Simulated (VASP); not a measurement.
# NaF in VASP: work function with PBE

Aim: the work function of NaF with PBE.

All numbers are computed with VASP 6.6.1; they aren't measurements. Logs are shortened: lines on timing, memory, paths and dates and some standing lists are left out, and cuts for length are marked.

## (1) Starting point

The cell holds a slab with vacuum, 8 atoms: a = 3.316 Å, b = 3.316 Å, c = 21.035 Å, α = 90.00°, β = 90.00°, γ = 90.00°.

The cell was built by a generator and needn't be a form met in nature.

## (2) Work function, PBE

The input, INCAR:

```
SYSTEM = NaF
  PREC = Accurate
  ENCUT = 700
  EDIFF = 1E-6
  ISMEAR = 0
  SIGMA = 0.03
  LREAL = .False.
  LASPH = .True.
  NELM = 60
  ALGO = Fast
  ISIF = 2
  LWAVE = .False.
  LCHARG = .True.
  LDIPOL = .True.
  IDIPOL = 3
  DIPOL = 0.5 0.5 0.500
  GGA = PE
  LVHAR = .True.
  LVACPOTAV = .True.
  KPAR = 2
```

The input, KPOINTS:

```
regular mesh
0
Gamma
  8 8 1
  0 0 0
```

The input, POSCAR:

```
NaF                                     
1.0
    3.3162176700      0.0000000000      0.0000000000
    0.0000000000      3.3162176700      0.0000000000
    0.0000000000      0.0000000000     21.0347600000
  Na              F             
     4     4
Direct
     0.0000000000000000    0.0000000000000000    0.3333014044847183
     0.5000000000000000    0.5000000000000000    0.4440322235819860
     0.0000000000000000    0.0000000000000000    0.5559677764180140
     0.5000000000000000    0.5000000000000000    0.6666985955152818
     0.5000000000000000    0.5000000000000000    0.3320776664126361
     0.0000000000000000    0.0000000000000000    0.4442824698714115
     0.5000000000000000    0.5000000000000000    0.5557175301285883
     0.0000000000000000    0.0000000000000000    0.6679223335873640
```

Potentials or basis: VASP PAW PBE potentials, release 64 (Na_pv, F).

Launch:

```sh
cat potpaw_PBE.64/Na_pv/POTCAR potpaw_PBE.64/F/POTCAR > POTCAR
mpirun -np 2 vasp_std > vasp.out
```

OUTCAR:

```text
SYSTEM = NaF
   PREC = Accurate
   ENCUT = 700
   EDIFF = 1E-6
   ISMEAR = 0
   LREAL = .False.
   LASPH = .True.
   NELM = 60
   ISIF = 2
   GGA = PE

 ion  position               nearest neighbor table
   1  0.000  0.000  0.333-   6 2.33   5 2.35   5 2.35   5 2.35   5 2.35
   2  0.500  0.500  0.444-   6 2.34   6 2.34   6 2.34   6 2.34   7 2.35
   3  0.000  0.000  0.556-   7 2.34   7 2.34   7 2.34   7 2.34   6 2.35
   4  0.500  0.500  0.667-   7 2.33   8 2.35   8 2.35   8 2.35   8 2.35
   5  0.500  0.500  0.332-   1 2.35   1 2.35   1 2.35   1 2.35
   6  0.000  0.000  0.444-   1 2.33   2 2.34   2 2.34   2 2.34   2 2.34   3 2.35
   7  0.500  0.500  0.556-   4 2.33   3 2.34   3 2.34   3 2.34   3 2.34   2 2.35
   8  0.000  0.000  0.668-   4 2.35   4 2.35   4 2.35   4 2.35

  LATTYP: Found a simple tetragonal cell.
 ALAT       =     3.3162176700
 C/A-ratio  =     6.3429973823

  Lattice vectors:

 A1 = (   3.3162176700,   0.0000000000,   0.0000000000)
 A2 = (   0.0000000000,   3.3162176700,   0.0000000000)
 A3 = (   0.0000000000,   0.0000000000,  21.0347600000)

Analysis of symmetry for initial positions (statically):
=====================================================================
 Subroutine PRICEL returns:
 Original cell was already a primitive cell.

 Routine SETGRP: Setting up the symmetry group for a
 simple tetragonal supercell.

 Subroutine GETGRP returns: Found 16 space group operations
 (whereof  8 operations were pure point group operations)
 out of a pool of 16 trial point group operations.

The static configuration has the point symmetry C_4v.
 The point group associated with its full space group is D_4h.

Analysis of symmetry for dynamics (positions and initial velocities):
=====================================================================
 Subroutine PRICEL returns:
 Original cell was already a primitive cell.

 Routine SETGRP: Setting up the symmetry group for a
 simple tetragonal supercell.

 Subroutine GETGRP returns: Found 16 space group operations
 (whereof  8 operations were pure point group operations)
 out of a pool of 16 trial point group operations.

The dynamic configuration has the point symmetry C_4v.
 The point group associated with its full space group is D_4h.

 Subroutine INISYM returns: Found 16 space group operations
 (whereof  8 operations are pure point group operations),
 and found     1 'primitive' translations
[... 106 lines left out ...]
   TEBEG  =    0.0;   TEEND  =   0.0 temperature during run
   PSTRESS=    0.0 pullay stress
   NELECT =      56.0000    total number of electrons
   NUPDOWN=      -1.0000    fix difference up-down
   EMIN   =  10.00;   EMAX   =-10.00  energy-range for DOS
   EFERMI =   0.00;   METHOD = LEGACY
   ISMEAR =     0;   SIGMA  =   0.03  broadening in eV -4-tet -1-fermi 0-gaus
   EFERMI_NEDOS =   21; number of points for ismear=-14 and -15
   IALGO  =     68    algorithm
   IMIX   =      4    mixing-type and parameters
     AMIX     =   0.40;   BMIX     =  1.00
     AMIX_MAG =   1.60;   BMIX_MAG =  1.00
  volume/ion in A,a.u.               =      28.92       195.13
  Fermi-wavevector in a.u.,A,eV,Ry     =   1.020304  1.928095 14.163943  1.041020
  Thomas-Fermi vector in A             =   2.153866
   LORBIT       =      0    0 simple, 1 ext, 2 COOP (PROOUT), +10 PAW based schemes
   GGA     = PE    functional components
   LHFCALC =     F    Hartree Fock is set to
   AEXX    =    0.0000 exact exchange contribution
   IVDW    =     0    specifies the selected vdW correction
   LEPSILON=     F    determine dielectric tensor
   LRPA    =     F    only Hartree local field effects (RPA)
 non-spin polarized calculation
 RMM-DIIS sequential band-by-band and
 Gauss-broadening in eV      SIGMA  =   0.03
  energy-cutoff  :      700.00
  volume of cell :      231.33
 maximum number of plane-waves:      9788
 NGX is ok and might be reduce to    30
   NGX = 15   NGY = 15   NGZ = 91

 dipolmoment           0.000000      0.000000     -0.000000 electrons x Angstroem

 number of electron      55.9999967 magnetization

 dipolmoment           0.000000      0.000000      0.000000 electrons x Angstroem

 Free energy of the ion-electron system (eV)
  ---------------------------------------------------
  ext. energy  EPLUGINS =         0.00000000
  ---------------------------------------------------
  free energy    TOTEN  =       -33.92251265 eV

  energy without entropy =      -33.92251265  energy(sigma->0) =      -33.92251265

 E-fermi :  -4.5127     XC(G=0):  -4.5053

 val. band max:       -4.7348464542   @ k =   0.0000   0.0000   0.0000
 cond. band min:       0.8934670435   @ k =   0.0000   0.0000   0.0000
 fundamental gap:      5.6283134977
 Fermi energy:        -4.5127129369

 k-point     1 :       0.0000    0.0000    0.0000
  band No.  band energies     occupation
      1     -24.3670      2.00000
      2     -24.3631      2.00000
      3     -24.1506      2.00000
      4     -24.1506      2.00000
      5     -24.1505      2.00000
      6     -24.1505      2.00000
[... 529 lines left out ...]
     32       8.1680      0.00000
     33       8.2911      0.00000

------------------------ aborting loop because EDIFF is reached ----------------------------------------

  FORCE on cell =-STRESS in cart. coord.  units (eV):
  Direction    XX          YY          ZZ          XY          YZ          ZX
  --------------------------------------------------------------------------------------
  -------------------------------------------------------------------------------------
  Total       -1.1323528     -1.1323528     -0.1376621      0.0000000      0.0000000     -0.0000000
  in kB       -7.8427564     -7.8427564     -0.9534576      0.0000000      0.0000000     -0.0000000
  external PRESSURE =      -5.5463235 kB  Pullay stress =       0.0000000 kB

 VOLUME and BASIS-vectors are now :
 -----------------------------------------------------------------------------
  energy-cutoff  :      700.00
  volume of cell :      231.33
      direct lattice vectors                 reciprocal lattice vectors
     3.316217670  0.000000000  0.000000000     0.301548360  0.000000000  0.000000000
     0.000000000  3.316217670  0.000000000     0.000000000  0.301548360  0.000000000
     0.000000000  0.000000000 21.034760000     0.000000000  0.000000000  0.047540357

 POSITION                                       TOTAL-FORCE (eV/Angst)
 -----------------------------------------------------------------------------------
      0.00000      0.00000      7.01092         0.000000      0.000000     -0.008339
      1.65811      1.65811      9.34011         0.000000      0.000000     -0.002403
      0.00000      0.00000     11.69465         0.000000     -0.000000      0.002403
      1.65811      1.65811     14.02384         0.000000      0.000000      0.008339
      1.65811      1.65811      6.98517         0.000000      0.000000     -0.005558
      0.00000      0.00000      9.34538         0.000000      0.000000     -0.003732
      1.65811      1.65811     11.68938         0.000000     -0.000000      0.003732
      0.00000      0.00000     14.04959         0.000000     -0.000000      0.005558
 -----------------------------------------------------------------------------------
    total drift:                                0.000000      0.000000      0.000000

  FREE ENERGIE OF THE ION-ELECTRON SYSTEM (eV)
  ---------------------------------------------------
  free  energy   TOTEN  =       -33.9225126476 eV

  energy  without entropy=      -33.9225126476  energy(sigma->0) =      -33.92251265

 vacuum level on the upper side and lower side of the slab         2.061         2.061
```

stdout:

```text
POSCAR found type information on POSCAR NaF
 POSCAR found :  2 types and       8 ions
 scaLAPACK will be used
 LDA part: xc-table for (Slater+PW92), standard interpolation
 POSCAR, INCAR and KPOINTS ok, starting setup
 FFT: planning ... GRIDC
 FFT: planning ... GRID_SOFT
 FFT: planning ... GRID
 WAVECAR not read
 entering main loop
 -----------------------------------------------------------------------------
|                                                                             |
|           W    W    AA    RRRRR   N    N  II  N    N   GGGG   !!!           |
|           W    W   A  A   R    R  NN   N  II  NN   N  G    G  !!!           |
|           W    W  A    A  R    R  N N  N  II  N N  N  G       !!!           |
|           W WW W  AAAAAA  RRRRR   N  N N  II  N  N N  G  GGG   !            |
|           WW  WW  A    A  R   R   N   NN  II  N   NN  G    G                |
|           W    W  A    A  R    R  N    N  II  N    N   GGGG   !!!           |
|                                                                             |
|     Did not find any points to average over, which means that no vacuum     |
|     field-free region was found. Please increase the size of  your cell     |
|     in the dimension of the dipole correction to obtain accurate            |
|     workfunction values.                                                    |
|                                                                             |
 -----------------------------------------------------------------------------
```

It took 1.8 min on 2 MPI ranks of Intel Xeon Platinum 8559C (Emerald Rapids), shared host; peak memory 0.47 GiB.

What came out:

* Free energy: -33.9225 eV
* Largest force: 0.008 eV/Å
* Band gap on the k mesh: 5.63 eV, direct
* Ionisation potential of the upper face: 6.80 eV

Forces on the atoms (eV/Å):
```
Na   0.000  0.000 -0.008
Na   0.000  0.000 -0.002
Na   0.000  0.000  0.002
Na   0.000  0.000  0.008
F    0.000  0.000 -0.006
F    0.000  0.000 -0.004
F    0.000  0.000  0.004
F    0.000  0.000  0.006
```

Expect the measured gap to be larger: semilocal functionals such as PBE lack the derivative discontinuity.
